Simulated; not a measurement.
# Yb3Mn8Ge8: what a change of basis.ecutwfc, scf.max_iter does

Computed with a plane-wave PAW code (scalar-relativistic, PAW set soft_2): PBEsol, collinear spin, 420 eV cutoff, k-mesh 4×4×2 shifted by half a step. These are the settings of the reference run.

Cell:

```
cell
1.0
     3.8752   -3.8752    0.0000
     3.8752    3.8752    0.0000
     0.0000    0.0000   10.7174
Yb Mn Ge
3 8 8
Direct
  0.4994 0.5006 0.9991
  0.4999 0.0008 0.4990
  0.0000 0.0006 0.9989
  0.7529 0.2530 0.2490
  0.2480 0.2533 0.7491
  0.2469 0.7480 0.2488
  0.7516 0.7482 0.7489
  0.2468 0.2530 0.2489
  0.7515 0.2534 0.7490
  0.7527 0.7482 0.2489
  0.2478 0.7483 0.7491
  0.0000 0.0003 0.3803
  0.4997 0.0006 0.8765
  0.4999 0.5006 0.3798
  0.9997 0.5007 0.8791
  0.9998 0.0010 0.6182
  0.5000 0.0007 0.1221
  0.4994 0.5007 0.6175
  0.9995 0.5006 0.1183
```

The reference run of this cell is solved again as a single point with these keys changed:

| key | reference run | changed run |
| --- | --- | --- |
| basis.ecutwfc | 420 | 30 meV |
| scf.max_iter | not typed | 50 |

Question: Does this change matter?

Answer: It is refused before the calculation starts. Message: Error: inconsistent input (basis.ecutwfc, kpoints): the smallest per-k basis holds n_pw = 0 plane waves (k-point 0, counted from 0 among those solved) but the deck needs at least 161 band(s) per channel, and no run solves more bands than the smallest per-k basis has plane waves; raise basis.ecutwfc until the smallest per-k basis, which caps the automatic band count, holds at least 161 plane waves
